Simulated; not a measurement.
Level of theory: DFT PBE, scalar-relativistic, plane waves, PAW. Settings: cutoff 420 eV, Γ-centred meshes spaced at most about 0.3 Å⁻¹, and about 0.25 Å⁻¹ or finer for metals (2π included), Gaussian smearing. No spin polarisation.

All energies are static (0 K, no zero-point motion).

Two relaxed structures of Si2Sn:

A.

```xyz
6
Lattice="4.1472 0.0000 0.0000 -2.0736 3.5916 0.0000 0.0000 0.0000 10.1985" Properties=species:S:1:pos:R:3 pbc="T T T"
Si    0.0000    0.0000    3.9251
Si    0.0000    2.3944    0.3477
Si    0.0000    0.0000    6.2734
Si    2.0736    1.1972    9.8508
Sn    2.0736    1.1972    7.2200
Sn    0.0000    2.3944    2.9785
```

B.

```xyz
6
Lattice="4.1486 0.0000 0.0000 -2.0743 3.5928 0.0000 0.0000 0.0000 10.1738" Properties=species:S:1:pos:R:3 pbc="T T T"
Si    0.0000    2.3952    5.4392
Si    2.0743    1.1976    2.3721
Si    0.0000    2.3952    7.8017
Si    2.0743    1.1976    4.7346
Sn    0.0000    0.0000    8.7463
Sn    0.0000    0.0000    1.4275
```

Question: Which placement of the atoms is lower in energy, and by how much?

Answer: B is lower, by 27 meV/atom. The two share one framework of sites and differ in which element sits where. A has Si and Sn ordered on diamond sites, space group P-3m1 (No. 164), 25.3 Å³/atom and no gap on its mesh; B has Si and Sn ordered on diamond sites, space group P-3m1 (No. 164), 25.3 Å³/atom and no gap. Counting Si atoms around Sn (those within 1.25 times the shortest such distance or 1.15 times the sum of covalent radii), A has Sn 4 and B has Sn 3. Even the lower one lies +0.13 eV/atom against the reference forms of the elements (uncorrected), so neither is stable at this level. Both come from invented guesses.

The k mesh leaves some 4 meV/atom of noise in the energy of each metallic cell. The zero gap of P-3m1 at 25.3 Å³/atom may come from the functional, which often closes small gaps. Cells relaxed within their symmetry can be saddle points.
